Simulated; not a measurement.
Calculated 73Ge nuclear quadrupole resonance for LaGe₂Pt₂

Cell: a Materials Project structure (computed, not necessarily an observed phase), ions relaxed with PBE at fixed cell.

```cif
data_LaGe2Pt2
_symmetry_space_group_name_H-M 'P2_1/c'
_symmetry_Int_Tables_number 14
_cell_length_a 9.8500
_cell_length_b 4.4584
_cell_length_c 8.8856
_cell_angle_alpha 90.000
_cell_angle_beta 90.931
_cell_angle_gamma 90.000
loop_
_atom_site_label
_atom_site_type_symbol
_atom_site_symmetry_multiplicity
_atom_site_Wyckoff_symbol
_atom_site_fract_x
_atom_site_fract_y
_atom_site_fract_z
La La 4 e 0.7563 0.7448 0.8713
Ge5 Ge 4 e 0.0002 0.7578 0.1253
Ge6 Ge 4 e 0.6214 0.1943 0.6091
Pt13 Pt 4 e 0.4996 0.6817 0.6405
Pt14 Pt 4 e 0.8752 0.2564 0.1227
```

One atom of each set is listed.

Method: Kohn–Sham DFT, LDA, plane waves and PAW, scalar-relativistic, 420 eV cutoff, Γ-centred 4×8×4 k-points, Fermi–Dirac smearing 0.05 eV.

73Ge: I = 9/2, Q = -196.0 mb (year-2017 value). Static lattice, zero field.

Q: At which frequencies do the 73Ge NQR lines lie?

A: For I = 9/2 and η = 0 the lines are |C_Q|/24 times 1, 2, 3 and 4; η shifts the lowest up most. At large η the states mix, and weaker lines appear at sums of the main ones; lines under 5 % of the strongest are left out.

| site | atoms | V_zz (10²¹ V/m²) | C_Q (MHz) | η | line frequencies (MHz) |
| --- | --- | --- | --- | --- | --- |
| Ge5 | 4 | -7.22 | 34.2 | 0.18 | 1.79, 2.75, 4.25, 5.68 |
| Ge6 | 4 | 3.01 | -14.3 | 0.82 | 1.30, 1.55, 1.89, 2.24, 2.85 |

At this cell the LDA pressure is -6 GPa, so with LDA the cell would shrink if it were relaxed. The run finds no gap above 0.1 eV (a metal, or nearly one), so the gradients can move by 10 % or more with the k-mesh. Without spin–orbit coupling the gradients at and beside Pt can be off by some per cent, at some sites by more.

Cost: a run of the calculation behind this (20 atoms in its input) took 44 s (wall time) on 4 threads of Intel Xeon 6975P-C (Granite Rapids), with a peak memory of 3.1 GiB. Launch command: `dft run input.yaml --threads 4 --pin off --max-ram 10240MiB --backend cpu --events-out ev --progress --plain --runs-dir out`. The host was shared, and the program was a development build.
